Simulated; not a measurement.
# BaGe3 (AuCu3 type): equation of state

How stiff is BaGe3 (AuCu3 type)? Energies and pressures are computed at volumes on both sides of the relaxed cell and fitted. The start comes from a prototype table, not from a measured structure.

Method: DFT PBE, scalar-relativistic, plane waves, PAW.

1 further run of the same task is left out (it didn't finish).

## Step 1: The system as given

The structure is cubic, space group Pm-3m (No. 221). Conventional cell: a = 4.635 Å, b = 4.635 Å, c = 4.635 Å, α = 90.00°, β = 90.00°, γ = 90.00°. Around Ba (site symmetry m-3m) lie 12 Ge at 3.28 Å. Ge (site symmetry 4/mmm) has 4 Ba at 3.28 Å and 8 Ge at 3.28 Å as nearest neighbours.

Coordinates:

```
CELL_PARAMETERS angstrom
4.63454 0.00000 0.00000
0.00000 4.63454 0.00000
0.00000 0.00000 4.63454
ATOMIC_POSITIONS crystal
Ba 0.00000 0.00000 0.00000
Ge 0.00000 0.50000 0.50000
Ge 0.50000 0.50000 0.00000
Ge 0.50000 0.00000 0.50000
```

An earlier run at PBE left this cell at 24.886 Å³/atom and 0.00 GPa (8×8×8 mesh).

Volume factors to run: 0.980, 1.020, 0.960, 1.040, 1.070, 1.100, 0.945.

## Step 2: Volume × 0.980

Contents of input.yaml:

```yaml
crystal:
  lattice:
    - [4.6034316247, 0.0, 0.0]
    - [0.0, 4.6034316247, 0.0]
    - [0.0, 0.0, 4.6034316247]
  atoms:
    - { symbol: Ba, position: [0.0, 0.0, 0.0] }
    - { symbol: Ge, position: [0.0, 0.5, 0.5] }
    - { symbol: Ge, position: [0.5, 0.5, 0.0] }
    - { symbol: Ge, position: [0.5, 0.0, 0.5] }
basis:
  ecutwfc: 420
  ecutrho_ratio: 4
kpoints:
  mp_grid: { grid: [8, 8, 8] }
hamiltonian:
  xc: pbe
scf:
  occupations: { method: gaussian, width: 0.05 }
output:
  forces: true
  stress: true
  eigenvalues: true
```

Launch:

```
$ dft run input.yaml --threads 2 --pin off --max-ram 2662MiB --backend cpu --events-out ev --progress --plain --runs-dir out
```

Output, cut to the lines that bear on the results:

```text
Warning: RAYON_NUM_THREADS=2 ignored (pool sized by the plan → 2); use --threads N
[...]
Pseudopotentials: kind: paw
Pseudopotential: Ba, paw, valence charge 10, recommended cutoff 420 eV (normal), Ba.paw
Pseudopotential: Ge, paw, valence charge 14, recommended cutoff 420 eV (normal), Ge.paw
Functional definition: PBE
[...]
Crystal: 4 atoms, lattice volume = 97.554 Å³
Basis set: ecut = 420 eV, 1935 PW (Γ), exchange–correlation on 64×64×64 points (8 copies of the dense FFT grid, shifted against one another)
Bands: 32, of which v1, the nominal top of the filled ones, is band 26 counted from 1 (25 counted from 0)
Symmetry: 48 space group operations
Space group: Pm-3m (ITA 221), of the structure as read, at distance tolerance 4.6e-5 Å
k-points: 35 of 512
[...]
SCF iter   1: F=—  HF=-18834.743405 eV  |F-HF|=—  |Δ(HF+E_count)|=         —  Δρ=8.90e-4  dr2=5.24e-4  ethr=1.77e-3  ⟨swp⟩=8.0  Hψ=4945  notcnv=0
[...]
SCF iter   6: F=-18834.742849 eV  HF=-18834.742849 eV  |F-HF|=9.11e-9  |Δ(HF+E_count)|=   1.35e-7  Δρ=3.30e-6  dr2=1.08e-8  ethr=1.92e-10  ⟨swp⟩=6.4  Hψ=4752  notcnv=0
[...]
SCF converged after 6 iterations
Free energy (F): -18834.742849 eV
[...]
E sigma→0 (E₀):  -18834.742360 eV
Entropy (-TS):   -0.000977 eV (-0.244 meV/atom)
Fermi energy:    9.767772 eV
[...]
--- Forces (eV/Å), atoms counted from 1 ---
  atom   1  Ba    -0.00000000     0.00000000     0.00000000
  atom   2  Ge     0.00000000    -0.00000000     0.00000000
  atom   3  Ge     0.00000000     0.00000000    -0.00000000
  atom   4  Ge    -0.00000000    -0.00000000     0.00000000
[...]
--- Stress (GPa, compression-positive) ---
        0.983291       0.000000       0.000000
        0.000000       0.983291       0.000000
        0.000000       0.000000       0.983291
  P = ⅓ Tr σ = 0.9833 GPa (9.833 kbar)
--- Band table (eV; the first three rows and the last of 35) ---
[...]
```

It took 2.4 s on 2 threads of Arm Neoverse V2, shared host; peak memory 0.4 GiB.

Read off: volume 24.389 Å³/atom, pressure 0.98 GPa, metallic.

## Step 3: Volume × 1.020

Changes to input.yaml since step 2:

```diff
@@ -2,5 +2,5 @@
   lattice:
-    - [4.6034316247, 0.0, 0.0]
-    - [0.0, 4.6034316247, 0.0]
-    - [0.0, 0.0, 4.6034316247]
+    - [4.6652300274, 0.0, 0.0]
+    - [0.0, 4.6652300274, 0.0]
+    - [0.0, 0.0, 4.6652300274]
   atoms:
```

Launch:

```
$ dft run input.yaml --threads 2 --pin off --max-ram 2662MiB --backend cpu --events-out ev --progress --plain --runs-dir out
```

Output, cut to the lines that bear on the results:

```text
Warning: RAYON_NUM_THREADS=2 ignored (pool sized by the plan → 2); use --threads N
[...]
[... 4 set-up lines as earlier in the session ...]
[...]
Crystal: 4 atoms, lattice volume = 101.536 Å³
Basis set: ecut = 420 eV, 1935 PW (Γ), exchange–correlation on 64×64×64 points (8 copies of the dense FFT grid, shifted against one another)
Bands: 32, of which v1, the nominal top of the filled ones, is band 26 counted from 1 (25 counted from 0)
[... 1 set-up line as earlier in the session ...]
Space group: Pm-3m (ITA 221), of the structure as read, at distance tolerance 4.7e-5 Å
k-points: 35 of 512
[...]
SCF iter   1: F=—  HF=-18834.743578 eV  |F-HF|=—  |Δ(HF+E_count)|=         —  Δρ=9.35e-4  dr2=8.05e-4  ethr=1.77e-3  ⟨swp⟩=8.5  Hψ=5015  notcnv=0
[...]
SCF iter   6: F=-18834.743281 eV  HF=-18834.743281 eV  |F-HF|=1.15e-7  |Δ(HF+E_count)|=   4.17e-7  Δρ=7.78e-6  dr2=7.81e-8  ethr=1.92e-10  ⟨swp⟩=6.6  Hψ=4865  notcnv=0
[...]
SCF converged after 6 iterations
Free energy (F): -18834.743281 eV
[...]
E sigma→0 (E₀):  -18834.742585 eV
Entropy (-TS):   -0.001391 eV (-0.348 meV/atom)
Fermi energy:    9.278702 eV
[...]
--- Forces (eV/Å), atoms counted from 1 ---
  atom   1  Ba     0.00000000     0.00000000     0.00000000
  atom   2  Ge     0.00000000    -0.00000000    -0.00000000
  atom   3  Ge    -0.00000000     0.00000000     0.00000000
  atom   4  Ge     0.00000000    -0.00000000    -0.00000000
[...]
--- Stress (GPa, compression-positive) ---
       -0.877111      -0.000000      -0.000000
        0.000000      -0.877111       0.000000
        0.000000       0.000000      -0.877111
  P = ⅓ Tr σ = -0.8771 GPa (-8.771 kbar)
--- Band table (eV; the first three rows and the last of 35) ---
[...]
```

Run time: 2.8 s. Hardware: 2 threads of Arm Neoverse V2, shared host; peak memory 0.4 GiB.

This gives: volume 25.384 Å³/atom, pressure -0.88 GPa, a metal on this mesh.

## Step 4: At 0.960 of the relaxed volume

Changes to input.yaml since step 3:

```diff
@@ -2,5 +2,5 @@
   lattice:
-    - [4.6652300274, 0.0, 0.0]
-    - [0.0, 4.6652300274, 0.0]
-    - [0.0, 0.0, 4.6652300274]
+    - [4.5719002815, 0.0, 0.0]
+    - [0.0, 4.5719002815, 0.0]
+    - [0.0, 0.0, 4.5719002815]
   atoms:
```

Launch:

```
$ dft run input.yaml --threads 2 --pin off --max-ram 2662MiB --backend cpu --events-out ev --progress --plain --runs-dir out
```

Output, cut to the lines that bear on the results:

```text
Warning: RAYON_NUM_THREADS=2 ignored (pool sized by the plan → 2); use --threads N
[...]
[... 4 set-up lines as earlier in the session ...]
[...]
Crystal: 4 atoms, lattice volume = 95.563 Å³
Basis set: ecut = 420 eV, 1863 PW (Γ), exchange–correlation on 64×64×64 points (8 copies of the dense FFT grid, shifted against one another)
Bands: 32, of which v1, the nominal top of the filled ones, is band 26 counted from 1 (25 counted from 0)
[... 2 set-up lines as earlier in the session ...]
k-points: 35 of 512
[...]
SCF iter   1: F=—  HF=-18834.724533 eV  |F-HF|=—  |Δ(HF+E_count)|=         —  Δρ=8.75e-4  dr2=4.61e-4  ethr=1.77e-3  ⟨swp⟩=8.1  Hψ=4962  notcnv=0
[...]
SCF iter   6: F=-18834.723930 eV  HF=-18834.723930 eV  |F-HF|=6.13e-9  |Δ(HF+E_count)|=   2.11e-7  Δρ=3.11e-6  dr2=9.36e-9  ethr=1.92e-10  ⟨swp⟩=5.1  Hψ=5327  notcnv=0
[...]
SCF converged after 6 iterations
Free energy (F): -18834.723930 eV
[...]
E sigma→0 (E₀):  -18834.723478 eV
Entropy (-TS):   -0.000905 eV (-0.226 meV/atom)
Fermi energy:    10.026164 eV
[...]
--- Forces (eV/Å), atoms counted from 1 ---
  atom   1  Ba    -0.00000000    -0.00000000     0.00000000
  atom   2  Ge     0.00000000     0.00000000    -0.00000000
  atom   3  Ge     0.00000000    -0.00000000     0.00000000
  atom   4  Ge     0.00000000    -0.00000000    -0.00000000
[...]
--- Stress (GPa, compression-positive) ---
        2.082438      -0.000000       0.000000
        0.000000       2.082438      -0.000000
        0.000000       0.000000       2.082438
  P = ⅓ Tr σ = 2.0824 GPa (20.824 kbar)
--- Band table (eV; the first three rows and the last of 35) ---
[...]
```

It took 2.4 s on 2 threads of Arm Neoverse V2, shared host; peak memory 0.4 GiB.

In short: volume 23.891 Å³/atom, pressure 2.08 GPa, a metal on this mesh.

## Step 5: Scaling the volume by 1.040

Changes to input.yaml since step 4:

```diff
@@ -2,5 +2,5 @@
   lattice:
-    - [4.5719002815, 0.0, 0.0]
-    - [0.0, 4.5719002815, 0.0]
-    - [0.0, 0.0, 4.5719002815]
+    - [4.6955245777, 0.0, 0.0]
+    - [0.0, 4.6955245777, 0.0]
+    - [0.0, 0.0, 4.6955245777]
   atoms:
@@ -23 +23,5 @@
   eigenvalues: true
+  write_density: true
+  write_potential: true
+  elf: true
+  volumetric_format: npy
```

Launch:

```
$ dft run input.yaml --threads 2 --pin off --max-ram 2662MiB --backend cpu --events-out ev --progress --plain --runs-dir out
```

Output, cut to the lines that bear on the results:

```text
Warning: RAYON_NUM_THREADS=2 ignored (pool sized by the plan → 2); use --threads N
[...]
[... 4 set-up lines as earlier in the session ...]
[...]
Crystal: 4 atoms, lattice volume = 103.527 Å³
Basis set: ecut = 420 eV, 2007 PW (Γ), exchange–correlation on 64×64×64 points (8 copies of the dense FFT grid, shifted against one another)
Bands: 32, of which v1, the nominal top of the filled ones, is band 26 counted from 1 (25 counted from 0)
[... 2 set-up lines as earlier in the session ...]
k-points: 35 of 512
[...]
SCF iter   1: F=—  HF=-18834.727648 eV  |F-HF|=—  |Δ(HF+E_count)|=         —  Δρ=9.69e-4  dr2=1.02e-3  ethr=1.77e-3  ⟨swp⟩=8.9  Hψ=5036  notcnv=0
[...]
SCF iter   7: F=-18834.727426 eV  HF=-18834.727426 eV  |F-HF|=9.00e-8  |Δ(HF+E_count)|=   1.51e-7  Δρ=6.54e-6  dr2=5.66e-8  ethr=1.92e-10  ⟨swp⟩=11.6  Hψ=8256  notcnv=0
[...]
SCF converged after 7 iterations
Free energy (F): -18834.727426 eV
[...]
E sigma→0 (E₀):  -18834.726594 eV
Entropy (-TS):   -0.001663 eV (-0.416 meV/atom)
Fermi energy:    9.046034 eV
[...]
--- Forces (eV/Å), atoms counted from 1 ---
  atom   1  Ba    -0.00000000     0.00000000     0.00000000
  atom   2  Ge     0.00000000     0.00000000     0.00000000
  atom   3  Ge     0.00000000    -0.00000000     0.00000000
  atom   4  Ge    -0.00000000    -0.00000000     0.00000000
[...]
--- Stress (GPa, compression-positive) ---
       -1.659701      -0.000000      -0.000000
       -0.000000      -1.659701       0.000000
        0.000000       0.000000      -1.659701
  P = ⅓ Tr σ = -1.6597 GPa (-16.597 kbar)
--- Band table (eV; the first three rows and the last of 35) ---
[...]
```

Run time: 3.6 s. Hardware: 2 threads of Arm Neoverse V2, shared host; peak memory 0.41 GiB.

This gives: volume 25.882 Å³/atom, pressure -1.66 GPa, metallic.

Density in a lattice plane of the grid's cell (edges 4.70 and 4.70 Å, at 0.000 of the third edge), which holds Ba and Ge.

Ten even steps from '0' (0.03 e/Å³) to '9' (56.41 e/Å³):
```
000000000000000000000000
000000000000000000000000
000000000000000000000000
000000000000000000000000
000000000000000000000000
000000000000000000000000
000000000000000000000000
000000000000100000000000
000000000013531000000000
000000000016961000000000
000000000013531000000000
000000000000100000000000
000000000000000000000000
000000000000000000000000
000000000000000000000000
000000000000000000000000
000000000000000000000000
000000000000000000000000
000000000000000000000000
000000000000000000000000
```
Columns run along the first of these edges and rows up along the second, over one cell in 24 and 20 even steps from the bottom left corner. Atoms in the plane (fractional): Ba at (0.00, 0.00), Ge at (0.50, 0.50).

ELF in the same plane.

Ten even steps from '0' (0.01) to '9' (0.86):
```
004899730001110003799840
458998520012221002589985
999996311123432111369999
999863112355655321136899
776421124566666542112467
222111245555555554211122
000012455544344555421000
001124655421112455642110
111246654310001345664211
111346654200400245664311
111246654310001345664211
001124655421112455642110
000012455544344555421000
222111245555555554211122
776421124566666542112467
999863112355655321136899
999996311123432111369999
458998520012221002589985
004899730001110003799840
001799731001110013799710
```
Columns run along the first of these edges and rows up along the second, over one cell in 24 and 20 even steps from the bottom left corner. Atoms in the plane (fractional): Ba at (0.00, 0.00), Ge at (0.50, 0.50).

Both are smooth fields of the valence electrons: close to the nuclei they are not physical.

Maxima of ELF outside the ion cores: 0.57 beside Ge, off the lines to its neighbours, 1.2 Å from Ge.

## Step 6: Volume × 1.070

Changes to input.yaml since step 5:

```diff
@@ -2,5 +2,5 @@
   lattice:
-    - [4.6955245777, 0.0, 0.0]
-    - [0.0, 4.6955245777, 0.0]
-    - [0.0, 0.0, 4.6955245777]
+    - [4.740246551, 0.0, 0.0]
+    - [0.0, 4.740246551, 0.0]
+    - [0.0, 0.0, 4.740246551]
   atoms:
@@ -23,5 +23 @@
   eigenvalues: true
-  write_density: true
-  write_potential: true
-  elf: true
-  volumetric_format: npy
```

Launch:

```
$ dft run input.yaml --threads 2 --pin off --max-ram 2662MiB --backend cpu --events-out ev --progress --plain --runs-dir out
```

Output, cut to the lines that bear on the results:

```text
Warning: RAYON_NUM_THREADS=2 ignored (pool sized by the plan → 2); use --threads N
[...]
[... 4 set-up lines as earlier in the session ...]
[...]
Crystal: 4 atoms, lattice volume = 106.513 Å³
Basis set: ecut = 420 eV, 2103 PW (Γ), exchange–correlation on 64×64×64 points (8 copies of the dense FFT grid, shifted against one another)
Bands: 32, of which v1, the nominal top of the filled ones, is band 26 counted from 1 (25 counted from 0)
[... 2 set-up lines as earlier in the session ...]
k-points: 35 of 512
[...]
SCF iter   1: F=—  HF=-18834.686881 eV  |F-HF|=—  |Δ(HF+E_count)|=         —  Δρ=1.02e-3  dr2=1.37e-3  ethr=1.77e-3  ⟨swp⟩=8.9  Hψ=5046  notcnv=0
[...]
SCF iter   7: F=-18834.686727 eV  HF=-18834.686727 eV  |F-HF|=1.67e-8  |Δ(HF+E_count)|=   1.97e-8  Δρ=3.25e-6  dr2=1.77e-8  ethr=1.92e-10  ⟨swp⟩=7.8  Hψ=5264  notcnv=0
[...]
SCF converged after 7 iterations
Free energy (F): -18834.686727 eV
[...]
E sigma→0 (E₀):  -18834.685778 eV
Entropy (-TS):   -0.001898 eV (-0.474 meV/atom)
Fermi energy:    8.711905 eV
[...]
--- Forces (eV/Å), atoms counted from 1 ---
  atom   1  Ba    -0.00000000     0.00000000    -0.00000000
  atom   2  Ge     0.00000000     0.00000000     0.00000000
  atom   3  Ge     0.00000000     0.00000000    -0.00000000
  atom   4  Ge    -0.00000000    -0.00000000    -0.00000000
[...]
--- Stress (GPa, compression-positive) ---
       -2.678438       0.000000       0.000000
        0.000000      -2.678438       0.000000
        0.000000       0.000000      -2.678438
  P = ⅓ Tr σ = -2.6784 GPa (-26.784 kbar)
--- Band table (eV; the first three rows and the last of 35) ---
[...]
```

Run time: 2.8 s. Hardware: 2 threads of Arm Neoverse V2, shared host; peak memory 0.41 GiB.

In short: volume 26.628 Å³/atom, pressure -2.68 GPa, metallic.

## Step 7: Scaling the volume by 1.100

Changes to input.yaml since step 6:

```diff
@@ -2,5 +2,5 @@
   lattice:
-    - [4.740246551, 0.0, 0.0]
-    - [0.0, 4.740246551, 0.0]
-    - [0.0, 0.0, 4.740246551]
+    - [4.7841402202, 0.0, 0.0]
+    - [0.0, 4.7841402202, 0.0]
+    - [0.0, 0.0, 4.7841402202]
   atoms:
```

Launch:

```
$ dft run input.yaml --threads 2 --pin off --max-ram 2662MiB --backend cpu --events-out ev --progress --plain --runs-dir out
```

Output, cut to the lines that bear on the results:

```text
Warning: RAYON_NUM_THREADS=2 ignored (pool sized by the plan → 2); use --threads N
[...]
[... 4 set-up lines as earlier in the session ...]
[...]
Crystal: 4 atoms, lattice volume = 109.499 Å³
Basis set: ecut = 420 eV, 2103 PW (Γ), exchange–correlation on 64×64×64 points (8 copies of the dense FFT grid, shifted against one another)
Bands: 32, of which v1, the nominal top of the filled ones, is band 26 counted from 1 (25 counted from 0)
[... 1 set-up line as earlier in the session ...]
Space group: Pm-3m (ITA 221), of the structure as read, at distance tolerance 4.8e-5 Å
k-points: 35 of 512
[...]
SCF iter   1: F=—  HF=-18834.628666 eV  |F-HF|=—  |Δ(HF+E_count)|=         —  Δρ=1.05e-3  dr2=1.86e-3  ethr=1.77e-3  ⟨swp⟩=9.3  Hψ=5009  notcnv=0
[...]
SCF iter   7: F=-18834.628525 eV  HF=-18834.628525 eV  |F-HF|=2.08e-9  |Δ(HF+E_count)|=   7.14e-8  Δρ=2.16e-6  dr2=5.41e-9  ethr=1.92e-10  ⟨swp⟩=7.9  Hψ=5146  notcnv=0
[...]
SCF converged after 7 iterations
Free energy (F): -18834.628525 eV
[...]
E sigma→0 (E₀):  -18834.627640 eV
Entropy (-TS):   -0.001771 eV (-0.443 meV/atom)
Fermi energy:    8.396210 eV
[...]
--- Forces (eV/Å), atoms counted from 1 ---
  atom   1  Ba     0.00000000    -0.00000000    -0.00000000
  atom   2  Ge     0.00000000    -0.00000000     0.00000000
  atom   3  Ge    -0.00000000    -0.00000000    -0.00000000
  atom   4  Ge    -0.00000000    -0.00000000    -0.00000000
[...]
--- Stress (GPa, compression-positive) ---
       -3.541937       0.000000       0.000000
        0.000000      -3.541937       0.000000
        0.000000       0.000000      -3.541937
  P = ⅓ Tr σ = -3.5419 GPa (-35.419 kbar)
--- Band table (eV; the first three rows and the last of 35) ---
[...]
```

It took 2.8 s on 2 threads of Arm Neoverse V2, shared host; peak memory 0.41 GiB.

Result: volume 27.375 Å³/atom, pressure -3.54 GPa, no gap.

## Step 8: Scaling the volume by 0.945

Changes to input.yaml since step 7:

```diff
@@ -2,5 +2,5 @@
   lattice:
-    - [4.7841402202, 0.0, 0.0]
-    - [0.0, 4.7841402202, 0.0]
-    - [0.0, 0.0, 4.7841402202]
+    - [4.5479631923, 0.0, 0.0]
+    - [0.0, 4.5479631923, 0.0]
+    - [0.0, 0.0, 4.5479631923]
   atoms:
```

Launch:

```
$ dft run input.yaml --threads 2 --pin off --max-ram 2662MiB --backend cpu --events-out ev --progress --plain --runs-dir out
```

Output, cut to the lines that bear on the results:

```text
Warning: RAYON_NUM_THREADS=2 ignored (pool sized by the plan → 2); use --threads N
[...]
[... 4 set-up lines as earlier in the session ...]
[...]
Crystal: 4 atoms, lattice volume = 94.070 Å³
Basis set: ecut = 420 eV, 1839 PW (Γ), exchange–correlation on 64×64×64 points (8 copies of the dense FFT grid, shifted against one another)
Bands: 32, of which v1, the nominal top of the filled ones, is band 26 counted from 1 (25 counted from 0)
[... 1 set-up line as earlier in the session ...]
Space group: Pm-3m (ITA 221), of the structure as read, at distance tolerance 4.5e-5 Å
k-points: 35 of 512
[...]
SCF iter   1: F=—  HF=-18834.700968 eV  |F-HF|=—  |Δ(HF+E_count)|=         —  Δρ=8.73e-4  dr2=4.41e-4  ethr=1.77e-3  ⟨swp⟩=8.0  Hψ=4960  notcnv=0
[...]
SCF iter   7: F=-18834.700343 eV  HF=-18834.700343 eV  |F-HF|=6.04e-10  |Δ(HF+E_count)|=   1.05e-7  Δρ=8.64e-7  dr2=6.72e-10  ethr=1.92e-10  ⟨swp⟩=5.7  Hψ=4429  notcnv=0
[...]
SCF converged after 7 iterations
Free energy (F): -18834.700343 eV
[...]
E sigma→0 (E₀):  -18834.699884 eV
Entropy (-TS):   -0.000919 eV (-0.230 meV/atom)
Fermi energy:    10.227716 eV
[...]
--- Forces (eV/Å), atoms counted from 1 ---
  atom   1  Ba    -0.00000000     0.00000000    -0.00000000
  atom   2  Ge     0.00000000     0.00000000     0.00000000
  atom   3  Ge     0.00000000     0.00000000     0.00000000
  atom   4  Ge     0.00000000    -0.00000000     0.00000000
[...]
--- Stress (GPa, compression-positive) ---
        2.989497      -0.000000       0.000000
        0.000000       2.989497      -0.000000
        0.000000      -0.000000       2.989497
  P = ⅓ Tr σ = 2.9895 GPa (29.895 kbar)
--- Band table (eV; the first three rows and the last of 35) ---
[...]
```

Run time: 2.4 s. Hardware: 2 threads of Arm Neoverse V2, shared host; peak memory 0.4 GiB.

This gives: volume 23.517 Å³/atom, pressure 2.99 GPa, metallic.

## Step 9: Energy and pressure against volume

Energies have the smearing extrapolated to zero and count from the lowest point.

| volume (Å³/atom) | energy (meV/atom) | pressure (GPa) | gap (eV) |
| --- | --- | --- | --- |
| 23.517 | 12.10 | 2.99 | metal |
| 23.891 | 6.20 | 2.08 | metal |
| 24.389 | 1.48 | 0.98 | metal |
| 24.886 | 0.00 | 0.00 | metal |
| 25.384 | 1.42 | -0.88 | metal |
| 25.882 | 5.42 | -1.66 | metal |
| 26.628 | 15.62 | -2.68 | metal |
| 27.375 | 30.16 | -3.54 | metal |

volume (Å³/atom), energy (meV/atom) and a bar:
```
    23.52       12.1 ############
    23.89        6.2 ######
    24.39        1.5 #
    24.89        0.0 
    25.38        1.4 #
    25.88        5.4 #####
    26.63       15.6 ################
    27.37       30.2 ##############################
```

## Step 10: Summary of results

| quantity | value |
| --- | --- |
| V0 | 24.881 Å³/atom |
| B0 | 47 GPa |
| B0′ | 4.8 |
| scatter of the fit | 0.004 meV/atom |

What this shows: The fitted minimum lies at 24.88 Å³/atom, and the bulk modulus is 47 GPa. One per cent of compression takes about 0.47 GPa. These are values at 0 K without zero-point motion.
